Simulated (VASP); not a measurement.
# Al₄Co₃: convergence, STM pictures by Tersoff and Hamann

Al₄Co₃, slab, 7 atoms in the cell. PBE, Tersoff-Hamann STM maps; PAW potentials Al, Co (PBE set). VASP 6.6.1.

Wanted: mean density at the tip within 15 %; corrugation within 0.06 Å.

POSCAR:
```
Al4Co3
1.0
    2.8194032100      0.0000000000      0.0000000000
    0.0000000000      2.8194032100      0.0000000000
    0.0000000000      0.0000000000     23.4582096300
Al Co
4 3
Direct
    0.0000000000      0.0000000000      0.3197174941
    0.0000000000      0.0000000000      0.4399058314
    0.0000000000      0.0000000000      0.5600941686
    0.0000000000      0.0000000000      0.6802825059
    0.5000000000      0.5000000000      0.3798116628
    0.5000000000      0.5000000000      0.5000000000
    0.5000000000      0.5000000000      0.6201883372
```

The series start from k mesh: 12 × 12 × 1; Cutoff ENCUT (eV): 500; SCF threshold EDIFF (eV): 1e-7; PREC: Accurate. Each series keeps the choices made before it, and each single choice may use up half of a tolerance. Times cover all steps of a run.

## k mesh

| k mesh | Mean density at the tip, largest deviation | Corrugation, largest deviation (Å) |
|---|---|---|
| 5 × 5 × 1 | 31 % | 0.041 |
| 8 × 8 × 1 | 23 % | 0.066 |
| 12 × 12 × 1 | 16 % | 0.009 |
| 16 × 16 × 1 | 4.9 % | 0.016 |
| 23 × 23 × 1 (reference) | 0 % | 0.000 |

Chosen: 16 × 16 × 1, the loosest value from which every tighter one stays within half of the tolerance.

## Cutoff ENCUT (eV)

| Cutoff ENCUT (eV) | Mean density at the tip, largest deviation | Corrugation, largest deviation (Å) |
|---|---|---|
| 300 | 0.66 % | 0.007 |
| 400 | 0.64 % | 0.004 |
| 500 | 0.015 % | 0.005 |
| 700 (reference) | 0 % | 0.000 |

Chosen: 300.

## SCF threshold EDIFF (eV)

| SCF threshold EDIFF (eV) | Mean density at the tip, largest deviation | Corrugation, largest deviation (Å) |
|---|---|---|
| 0.0001 | 0.094 % | 0.000 |
| 1e-5 | 0.062 % | 0.000 |
| 1e-7 (reference) | 0 % | 0.000 |

Chosen: 0.0001.

## All choices together

| Input | Mean density at the tip, largest deviation | Corrugation, largest deviation (Å) |
|---|---|---|
| program defaults, k points 0.5 per Å apart (naive) | 39 % | 0.047 |
| chosen settings | 5 % | 0.021 |
| reference settings throughout | 0 % | 0.000 |

The tolerance is met.

Values of the reference run: Mean density at the tip: 446.9, 615.3, 790.2, 1077 1e-6 e/Å³; Corrugation: 0.216, 0.251, 0.175, 0.307 Å.

## The input

INCAR.step1:
```
PREC = Accurate
ENCUT = 300
EDIFF = 1E-4
ISMEAR = 0
SIGMA = 0.02
LASPH = T
LREAL = F
ALGO = Normal
NELM = 120
LWAVE = T
LCHARG = F
NBANDS = 38
KPAR = 4
GGA = PE
ISPIN = 2
MAGMOM = 0 0 0 0 2 2 2
LMAXMIX = 4
```

INCAR.step2, as INCAR.step1 but for:
```
- LWAVE = T
- KPAR = 4
+ ISTART = 1
+ LWAVE = F
+ LPARD = T
+ NBMOD = -3
+ EINT = -0.3 0
```

INCAR.step3, as INCAR.step2 but for:
```
- EINT = -0.3 0
+ EINT = 0 0.3
```

INCAR.step4 to INCAR.step5 change the same tag again: EINT = -0.6 0, 0 0.6.

KPOINTS:
```
Automatic mesh
0
Gamma
  16 16 1
  0 0 0
```

Commands (each step's output is kept before the next begins):
```
cat potpaw_PBE.64/Al/POTCAR potpaw_PBE.64/Co/POTCAR > POTCAR
cp INCAR.step1 INCAR
mpirun -np 4 vasp_std > vasp.out
cp INCAR.step2 INCAR
mpirun -np 1 vasp_std > vasp.out
mv PARCHG PARCHG.sample_bias_-0.3_V
cp INCAR.step3 INCAR
mpirun -np 1 vasp_std > vasp.out
mv PARCHG PARCHG.sample_bias_+0.3_V
cp INCAR.step4 INCAR
mpirun -np 1 vasp_std > vasp.out
mv PARCHG PARCHG.sample_bias_-0.6_V
cp INCAR.step5 INCAR
mpirun -np 1 vasp_std > vasp.out
mv PARCHG PARCHG.sample_bias_+0.6_V
```

Limits: the tip is a point and the surface isn't relaxed.

The chosen input took VASP 6.6.1 151 s on 4 cores (Intel Xeon Platinum 8259CL @ 2.50GHz (Skylake/Cascade Lake)), a shared host.
